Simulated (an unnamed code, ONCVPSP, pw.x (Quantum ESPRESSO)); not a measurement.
## Equation-of-state test of one ONCV potential (tungsten)

```json
{"Element": "tungsten", "Generator": "ONCVPSP 4.0.1.1 (patched build)", "Type": "optimised norm-conserving Vanderbilt (ONCV)", "Functional": "LDA (Perdew-Wang 92)", "Relativity": "scalar-relativistic", "Frozen core": "[Kr] 4d10 4f14", "Valence charge": "14", "Reference configuration": "5s2 5p6 5d4 6s2", "Partial waves": "5s+6s: rc 1.80 bohr, ncon 4, nbas 7, qcut 7.3 1/bohr, 2 projectors; 5p: rc 2.05 bohr, ncon 4, nbas 8, qcut 6.6 1/bohr, 2 projectors, debl 1 Ha; 5d: rc 2.20 bohr, ncon 4, nbas 9, qcut 7.8 1/bohr, 2 projectors, debl 0.45 Ha", "Local potential": "polynomial inside 1.45 bohr (lpopt 1, dvloc0 0 Ha)", "Core correction": "Teter function, fcfact 4.25, rcfact 1.65"}
```

In the p channel the program set the typed energies aside and used -1.594, 0.250 Ha.

Atomic tests: cutoffs needed: 18 Ha and 21 Ha (the cutoffs (Ha) at which the residual kinetic energy of the hardest occupied pseudo-wave falls to 1 and 0.1 mHa per electron); ghost test: no bound ghost flagged; GHOST(+) flagged for s at 341.2 eV; largest excitation error: -32 meV (all-electron minus pseudo) for 5s2 5p6 5d3 6s0, out of 4 test configurations.

Crystal test: bcc W in pw.x 7.5, no spin, 15³ k-points, Fermi–Dirac smearing 0.01 Ry, cutoffs 50/200 Ry. The reference is all-electron LAPW (unnamed code) with the same functional, mesh and smearing; V0 and B0 come from Birch–Murnaghan fits to the pressures at five volumes. Errors are pseudo minus all-electron; Δ is the rms difference of the E(V) curves that follow from these fits, minima aligned, over ±6 % about the mean V0. Mesh and smearing are coarse, so the numbers serve the comparison and aren't converged zero-temperature values; the lattice is a test structure that the element need not adopt.

```
V (Å³/atom)  P all-electron (GPa)  P pseudo (GPa)
     14.659                 18.54           13.90
     15.044                  8.50            4.28
     15.430                 -0.34           -4.21
     15.816                 -8.12          -11.66
     16.201                -14.96          -18.22
```

All-electron: a0 = 3.136 Å (V0 = 15.41 Å³/atom), B0 = 332.7 GPa.

Pseudopotential: mean pressure error (GPa): -3.91; a0 (Å): 3.123; a0 error (%): -0.39; B0 error (%): +0.7; Δ (meV/atom): 13.3.

Q: At the middle volume, how do free energy and pressure move when the wave cutoff is lowered (ecutrho kept at four times it)?

A:

| cutoff (Ry) | shift of F (meV/atom) | shift of P (GPa) |
| --- | --- | --- |
| 22 | +2989.1 | -104.93 |
| 30 | +436.8 | -22.39 |
| 40 | +25.5 | -2.26 |

The run at the middle volume (120 k-points, 8 iterations) took about 10 s on one core of a shared host (Intel(R) Xeon(R) Platinum 8488C, 96 threads, 744 GiB, load 25).
